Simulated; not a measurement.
Consider a crystal of Sn₂Te in space group P-3m1 (No. 164), with Sn on 2d, 2c and 2d; Te on 2d and 1a. The guess for Sn₂Te was proposed by analogy with related compounds.

The calculation used an electronic-structure code, DFT PBE, scalar-relativistic, plane waves, PAW. Cutoff 420 eV, Γ-centred mesh, Gaussian smearing, no spin polarisation.

Formation energies are uncorrected and refer to the elements' standard structures at the same level. The references include grey tin.

Problem. Give the relaxed lattice parameters and positions.

Solution.

Space group P-3m1 (No. 164). a = 4.521 Å, b = 4.521 Å, c = 16.110 Å, α = 90.00°, β = 90.00°, γ = 120.00°
```json
{"atom": "Sn", "site": "2d", "symmetry": "3m.", "x": "0.3333", "y": "0.6667", "z": "0.4555"}
{"atom": "Sn", "site": "2c", "symmetry": "3m.", "x": "0.0000", "y": "0.0000", "z": "0.3434"}
{"atom": "Sn", "site": "2d", "symmetry": "3m.", "x": "0.6667", "y": "0.3333", "z": "0.8853"}
{"atom": "Te", "site": "2d", "symmetry": "3m.", "x": "0.3333", "y": "0.6667", "z": "0.7706"}
{"atom": "Te", "site": "1a", "symmetry": "-3m.", "x": "0.0000", "y": "0.0000", "z": "0.0000"}
```

Sn on its first site is surrounded by 3 Sn at 2.98 Å and 3 Sn at 3.17 Å; Sn on its second site has 3 Sn at 3.17 Å and 3 Te at 3.19 Å; around Sn on its third site lie 6 Te at 3.20 Å and 12 Sn at 4.52 Å; Te on a site of symmetry 3m is surrounded by 6 Sn at 3.19–3.20 Å; 1 more site not described. Another local minimum with the same sites may exist.

Problem. Where does its energy lie, and is it a metal?

Solution. The formation energy is −0.14 eV/atom and the gap on the 12×12×2 mesh of the 9-atom cell is 0 eV (the bands overlap slightly). Whether it is stable depends on the other phases of the system, which aren't compared here.

The last run used Gaussian smearing of 0.10 eV. Spin–orbit coupling, which can matter for Te, is left out. The zero gap may come from the functional, which often closes small gaps, or the cell may be a true semimetal. The reference form of Te is held partly by dispersion forces, which this level lacks. A later test with randomly moved atoms led to a structure 6 meV/atom lower, so this end is a saddle point or a shallow minimum.

Time and hardware: of two of the runs behind this (PBE cell relaxation; inputs of 9 atoms), the shorter needed 18 s of wall time and the longer 2.2 min, on one thread of Intel Xeon 6975P-C (Granite Rapids). Launch command: `dft run input.yaml --threads 1 --pin off --max-ram 2560MiB --backend cpu --events-out ev --progress --plain --runs-dir out`. The hosts were shared, and the program was a development build.
